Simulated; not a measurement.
# What DFT gives for BaIrN3

```
Ir Ba N
1.0
     4.17432    0.00000    0.00000
    -0.05389   -4.13891    0.00000
     0.00000    0.00000   18.57320
Ir Ba N
2 2 6
Direct
  0.95781 0.02537 0.05668
  0.95497 0.02906 0.28320
  0.49258 0.50933 0.16776
  0.47081 0.52627 0.39720
  0.97496 0.49051 0.06011
  0.97714 0.48241 0.28479
  0.52490 0.00411 0.05498
  0.42496 0.98619 0.28506
  0.99288 0.99015 0.16668
  0.94012 0.00201 0.40163
```

Level: LDA, no spin polarisation; 420 eV; 4×4×1 Γ-centred mesh; fermi-dirac occupations (width 0.0117 eV); the program, fixed geometry.

(1) What do density and ELF say about some of the short contacts?

(2) What is the formation energy?

(3) Is there a gap?

(4) Which element gives electrons and which takes them?

Origin: a slab in vacuum, so it need not be a known compound. Caveats: the exchange-correlation potential is rough where the density is thin; many states at the Fermi level without spin polarisation, so a magnetic state may lie lower; the k mesh is coarse if the cell is a metal; atoms or cell far from equilibrium; stress is the mean over slab and vacuum.

## Answers

(1) Ir–N at 1.81 Å: least valence density 1.53 e/Å³ and ELF 0.47 there. Ba–N at 2.76 Å: least valence density 0.23 e/Å³ and ELF 0.16 there. These are pseudo-fields; inside the PAW spheres they differ from the all-electron ones.

(2) 0.56 eV an atom against the elements' usual phases (free molecules for gases, crystals otherwise, with no correction for O₂ or N₂), so at this geometry it isn't bound against them. Relaxing would lower it.

(3) It is a metal, with about 9.4 states/eV a cell as the mean within 0.25 eV of the Fermi level, mostly N p (69 %) and Ir d (24 %).

(4) Bader charges in e: Ba +1.44, Ir +1.32, N -1.08 to -0.76. In the mean Ba gives up most and N takes most.

The run behind this (10 atoms in its input) took 58 s (wall time) on 2 threads (processor not recorded). The program was a development build.
